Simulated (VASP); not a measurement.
HRu20N, 22 atoms in the cell. The cell holds a slab with vacuum, 22 atoms: a = 5.412 Å, b = 5.412 Å, c = 22.564 Å, α = 90.00°, β = 90.00°, γ = 60.00°. The cell was built by a generator and needn't be a form met in nature.

| Item | Value |
| --- | --- |
| Program | VASP 6.6.1 |
| Task | relaxation of the atoms |
| Functional | PBEsol |
| Potentials or basis | VASP PAW PBE potentials, release 64 (Ru_pv, N, H) |
| Cutoff | 520 eV |
| k mesh | 6 × 6 × 1 |
| Occupations | methfessel-paxton, width 0.15 eV |
| Spin | no spin polarisation |
| Dipole correction | yes |
| Further INCAR settings | ALGO = Fast; EDIFF = 1e-06; IBRION = 2; EDIFFG = -0.005; NSW = 40 |

Potentials or basis: VASP PAW PBE potentials, release 64 (Ru_pv, N, H).

Command:

```sh
$ cat potpaw_PBE.64/Ru_pv/POTCAR potpaw_PBE.64/N/POTCAR potpaw_PBE.64/H/POTCAR > POTCAR
$ mpirun -np 8 vasp_std > vasp.out
```

Hardware: 8 MPI ranks on Intel(R) Xeon(R) 6975P-C (Granite Rapids), on a shared host.

**Question.** Estimate the wall time of this run.

**Answer.** Run time: 60 min on 8 MPI ranks on Intel(R) Xeon(R) 6975P-C (Granite Rapids) (shared host), peak memory 0.32 GiB a rank. Counts: scf iterations 326, k points 7, ion steps 27.
